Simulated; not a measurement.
**Zr3SnO8 (monoclinic HfO2 sites, P1) by several functionals**

All numbers come from a PAW code. All values are calculated for a non-magnetic cell, which may be hypothetical.

Structure: a 12-atom cell of Zr3SnO8 built on monoclinic HfO2 (relaxed group P1), at its r2SCAN minimum. Zr has 7 O at 2.03–2.46 Å; Zr has 7 O at 2.03–2.31 Å; Zr has 7 O at 2.05–2.35 Å; Sn has 6 O at 2.02–2.20 Å; O has 3 Zr at 2.13–2.35 Å and 1 Sn at 2.20 Å; O has 3 Zr at 2.06–2.19 Å; O has 1 Sn at 2.08 Å and 3 Zr at 2.14–2.46 Å; O has 1 Sn at 2.05 Å and 3 Zr at 2.19–2.44 Å (further sites aren't listed).

Space group P1 (No. 1). a = 5.121 Å, b = 5.163 Å, c = 5.425 Å, α = 96.94°, β = 90.31°, γ = 91.88°

| atom | site | symmetry | x | y | z |
| --- | --- | --- | --- | --- | --- |
| Zr | 1a | 1 | 0.5370 | 0.2650 | 0.7149 |
| Zr | 1a | 1 | 0.0355 | 0.7211 | 0.7816 |
| Zr | 1a | 1 | 0.4713 | 0.7269 | 0.2887 |
| Sn | 1a | 1 | 0.9836 | 0.2524 | 0.1891 |
| O | 1a | 1 | 0.2626 | 0.4538 | 0.9646 |
| O | 1a | 1 | 0.7122 | 0.5778 | 0.5717 |
| O | 1a | 1 | 0.7632 | 0.5391 | 0.0581 |
| O | 1a | 1 | 0.2153 | 0.4533 | 0.4615 |
| O | 1a | 1 | 0.7011 | 0.0749 | 0.3729 |
| O | 1a | 1 | 0.2109 | 0.9389 | 0.1152 |
| O | 1a | 1 | 0.2979 | 0.9427 | 0.6137 |
| O | 1a | 1 | 0.8093 | 0.0542 | 0.8681 |

On this one geometry the levels give:
```json
{"level": "PBE+SOC", "k mesh": "6×6×6", "gap (eV)": "3.50", "kind": "indirect", "edges": "(0.271, 0, 0.052) → Z", "least direct gap (eV)": "3.52"}
{"level": "r2SCAN", "k mesh": "6×6×6", "gap (eV)": "4.06", "kind": "indirect", "edges": "(0.271, 0, 0.052) → Z", "least direct gap (eV)": "4.07"}
{"level": "HSE06", "k mesh": "4×4×4", "gap (eV)": "5.12", "kind": "indirect", "edges": "(0.271, 0, 0.052) → Z", "least direct gap (eV)": "5.14"}
{"level": "PBE0", "k mesh": "4×4×4", "gap (eV)": "5.88", "kind": "indirect", "edges": "(0.271, 0, 0.052) → Z", "least direct gap (eV)": "5.90"}
```
Wave cutoffs: 420 eV, 500 eV (r2SCAN).
Points off the special ones are mesh points or PBE's searched band edges, reused at the other levels. PBE's own run along the path (3.51 eV) came before the search for the edges and missed one, so it isn't listed.

The HSE06 gap is indirect, 5.12 eV (k = (0.271, 0, 0.052) to Z), below the direct gap of 5.14 eV at Z. Least and direct gap differ so little that the kind isn't settled.

Direct and least gap lie within 0.04 eV at some levels, so the kind of gap isn't settled.

r2SCAN (ground state on 4×4×4): ε∞: a tensor with principal values 4.46, 4.76, 4.88. Born charges, averaged over directions: Zr +5.26 to +5.29, Sn +4.44, O -2.72 to -2.38 e. The program notes that the ground state's band table doesn't vouch for all the bands that the response reads.

Only the levels marked +SOC include spin-orbit coupling.

Coordinates of k points refer to the reciprocal vectors of the primitive cell of the runs.

The meshes of the hybrids are coarse, so their gaps aren't converged to the digits shown.

Timing: 8 timed runs behind this (inputs of 12 atoms) took 8.4 s to 2.6 min of wall time each (median 54 s), on one NVIDIA H100 GPU, with 2 threads of AMD EPYC 7R13 (Zen 3). For example: PBE band structure, 8.4 s; r2SCAN single point, 14 s; r2SCAN relaxation, 37 s; PBE0 single point, 1.7 min; HSE06 single point, 1.7 min; PBE relaxation, 2.6 min. The times give a sense of scale, and aren't a controlled comparison. The hosts were shared with other jobs. The program was a development build.
